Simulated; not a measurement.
Structure search for GeBr

Computed with an electronic-structure code, DFT PBE, scalar-relativistic, plane waves, PAW. Settings: cutoff 420 eV, Γ-centred meshes spaced at most about 0.3 Å⁻¹, and about 0.25 Å⁻¹ or finer for metals (2π included), Gaussian smearing. No spin polarisation.

Formation energies are uncorrected and refer to the elements' standard structures at the same level. The references include crystalline Br.

All energies are static (0 K, no zero-point motion). The comparison covers the computed candidates alone. For metals, differences of a few meV/atom aren't resolved. Weakly bound directions are ill-defined at this level, which has no dispersion term (P6/mmm, P4/mmm), and this can change margins and order among such cells. In R-3m, P-6m2, P6/mmm, P4/mmm, Pm-3m and others an odd number of electrons in the primitive cell allows no gap without spin; a larger cell or a magnetic state could open one. The reference form of Br is held partly by dispersion forces, which this level lacks.

Invented guesses were relaxed alike, and ends that match in structure were merged. ΔE counts from the first row. Coordination counts Br atoms around Ge (those within 1.25 times the shortest such distance or 1.15 times the sum of covalent radii, 1.27 where that leaves under three; the shortest distance is added where it exceeds 1.18 times the sum of covalent radii). The ends were matched against large subsets of the Crystallography Open Database and the Materials Project, so a missing match doesn't prove that a structure is unreported.

```
#                          reached from                 type and space group  atoms  Å³/atom     coordination  ΔE (meV/atom)  gap on mesh (eV)  in databases
1  close-packed anion layers stacked AB  nickel arsenide, P6_3/mmc (No. 194)      4     28.1  Ge 6 from 3.1 Å              0              0.00      no match
2                      AgPt type (R-3m)                       R-3m (No. 166)      2     24.5  Ge 6 from 3.0 Å             46              0.00      no match
3                     MgZr type (P-6m2)    tungsten carbide, P-6m2 (No. 187)      2     24.3  Ge 6 from 3.0 Å             47              0.00      no match
4                           random cell                     P6/mmm (No. 191)      2     27.7             Ge 2            105              0.00      no match
5                           random cell                     P4/mmm (No. 123)      2     30.2             Ge 2            165              0.00      no match
6                     SmTl type (Pm-3m)    caesium chloride, Pm-3m (No. 221)      2     23.6  Ge 8 from 3.1 Å            188              0.00      no match
7                     YbAs type (Fm-3m)           rock salt, Fm-3m (No. 225)      2     27.7  Ge 6 from 3.0 Å            202              0.00      no match
```

The lowest: Space group P6_3/mmc (No. 194), hexagonal, a = 4.827 Å, c = 5.565 Å. Ge has 2 Ge at 2.78 Å and 6 Br at 3.11 Å; Br is surrounded by 6 Ge at 3.11 Å. Its energy over the elements is +0.04 eV/atom. It can't be a ground state, since the elements alone are lower. An observed structure of this formula, if there is one, may be missing.

```xyz
4
Lattice="4.8268 0.0000 0.0000 -2.4134 4.1801 0.0000 0.0000 0.0000 5.5647" Properties=species:S:1:pos:R:3 pbc="T T T"
Ge    0.0000    0.0000    0.0000
Ge    0.0000    0.0000    2.7823
Br    0.0000    2.7868    4.1735
Br    2.4134    1.3934    1.3912
```

The second: Space group R-3m (No. 166), trigonal, a = 3.559 Å, c = 13.405 Å. Ge is surrounded by 6 Br at 3.04 Å and 6 Ge at 3.56 Å; Br is surrounded by 6 Ge at 3.04 Å and 6 Br at 3.56 Å. Counting Br atoms around Ge, the first has Ge 6 from 3.1 Å and the second has Ge 6 from 3.0 Å. Cells relaxed within their symmetry can be saddle points. Some structure types and database cells were kept out of the candidates from the start, so a known form may be missing.
